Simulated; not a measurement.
All numbers below come from an electronic-structure code, DFT PBE, scalar-relativistic, plane waves, PAW. All cells share a 420 eV cutoff and Γ-centred k meshes spaced at most about 0.3 Å⁻¹ (about 0.25 or finer for metals, 2π included). Collinear spin in cells that started with moments and kept them past the coarse steps, no spin elsewhere.

All energies are static (0 K, no zero-point motion).

Compare these two cells of TaF5, each relaxed at this level.

1. (site moments Ta 0.9; F 0.4 (×3) μB)

```yaml
crystal:
  lattice:
    - [4.02046, 0.00000, 0.00000]
    - [-2.01023, 3.48182, 0.00000]
    - [0.00000, 0.00000, 4.53629]
  atoms:
    - { symbol: Ta, position: [0.00000, 0.00000, 0.00000] }
    - { symbol: F, position: [0.33333, 0.66667, 0.00000] }
    - { symbol: F, position: [0.66667, 0.33333, 0.00000] }
    - { symbol: F, position: [0.50000, 0.00000, 0.50000] }
    - { symbol: F, position: [0.50000, 0.50000, 0.50000] }
    - { symbol: F, position: [0.00000, 0.50000, 0.50000] }
```

2. (no spin)

```yaml
crystal:
  lattice:
    - [0.00000, 2.99757, 2.99757]
    - [2.99757, 0.00000, 2.99757]
    - [2.99757, 2.99757, 0.00000]
  atoms:
    - { symbol: Ta, position: [0.00000, 0.00000, 0.00000] }
    - { symbol: F, position: [0.25000, 0.25000, 0.25000] }
    - { symbol: F, position: [0.12485, 0.62505, 0.62505] }
    - { symbol: F, position: [0.62505, 0.62505, 0.62505] }
    - { symbol: F, position: [0.62505, 0.62505, 0.12485] }
    - { symbol: F, position: [0.62505, 0.12485, 0.62505] }
```

Task: Which form is favoured at zero pressure, and by what margin per atom?

Result: Cell 2 is lower, by 0.34 eV/atom. Cell 1 has space group P6/mmm (No. 191), 10.6 Å³/atom and no gap on its mesh; cell 2 has space group F-43m (No. 216), 9.0 Å³/atom and a gap of 0.07 eV. Counting F atoms around Ta (those within 1.25 times the shortest such distance or 1.15 times the sum of covalent radii, 1.27 where that leaves under three), cell 1 has Ta 6 and cell 2 has Ta 16. Their magnetic states differ too. Both come from invented guesses. A third cell relaxed alike, in P-62m, lies 1.09 eV/atom below the lower of the two. The part of the Crystallography Open Database at hand lists TaF5 in space group No. 12, which no cell shown has.

No dispersion correction is applied, so the spacing and binding between layers, chains or molecules are poorly described (P6/mmm), and this can change margins and order among such cells. These runs have no spin–orbit coupling, which can matter for Ta. Another magnetic order may lie lower. Cells relaxed within their symmetry can be saddle points.

Time and hardware: 3 of the runs behind this (PBE cell relaxation; inputs of 6 atoms) needed 26 s to 2.7 min of wall time each, on one thread of Intel Xeon at 2.5 GHz (Skylake/Cascade Lake). Launch command: `dft run input.yaml --threads 1 --pin off --max-ram 2560MiB --backend cpu --events-out ev --progress --plain --runs-dir out`. The hosts were shared with other jobs. The program was a development build.
